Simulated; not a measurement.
Computed with DFT PBE, scalar-relativistic, plane waves, PAW. Settings: cutoff 420 eV, Γ-centred meshes spaced at most about 0.3 Å⁻¹, and about 0.25 Å⁻¹ or finer for metals (2π included), Gaussian smearing. No spin polarisation.

These are static total energies at zero pressure.

Task: Order these relaxed structures of YAlSe3 by energy, lowest first, with the energy over the lowest of them.
A.

```
Y Al Se
1.0
     4.89294    0.00000    0.00000
     0.00000    4.89294    0.00000
     0.00000    0.00000    4.89294
Y Al Se
1 1 3
Direct
  0.00000 0.00000 0.00000
  0.50000 0.50000 0.50000
  0.00000 0.50000 0.50000
  0.50000 0.00000 0.50000
  0.50000 0.50000 0.00000
```

B.

```
Y Al Se
1.0
     3.72854    0.00000    0.00000
     0.00000    3.72854    0.00000
     0.00000    0.00000   10.05837
Y Al Se
1 1 3
Cartesian
  1.8643 1.8643 0.0000
  1.8643 1.8643 5.0292
  1.8643 1.8643 2.5809
  1.8643 1.8643 7.4775
  0.0000 0.0000 5.0292
```

C.

```
Y Al Se
1.0
     5.49288    0.00000    0.00000
     0.00000    5.49288    0.00000
     0.00000    0.00000    5.49288
Y Al Se
1 1 3
Cartesian
  2.7464 2.7464 2.7464
  0.0000 0.0000 0.0000
  2.7464 0.0000 2.7464
  0.0000 2.7464 2.7464
  2.7464 2.7464 0.0000
```

Result: A (0 meV/atom), C (459 meV/atom), B (511 meV/atom). Forms: A cubic perovskite type, Pm-3m; C cubic perovskite type, Pm-3m; B P4/mmm. Counting Se atoms around Al and Y (those within 1.25 times the shortest such distance or 1.15 times the sum of covalent radii; the shortest distance is added where it is long for a bond): A has Y 12, Al 6; C has Y 6, Al 12 from 3.9 Å; B has Y 2, Al 6. All come from invented guesses.

Cells relaxed within their symmetry can be saddle points. Some candidate types were left out of the draw beforehand, so a known form may be missing.
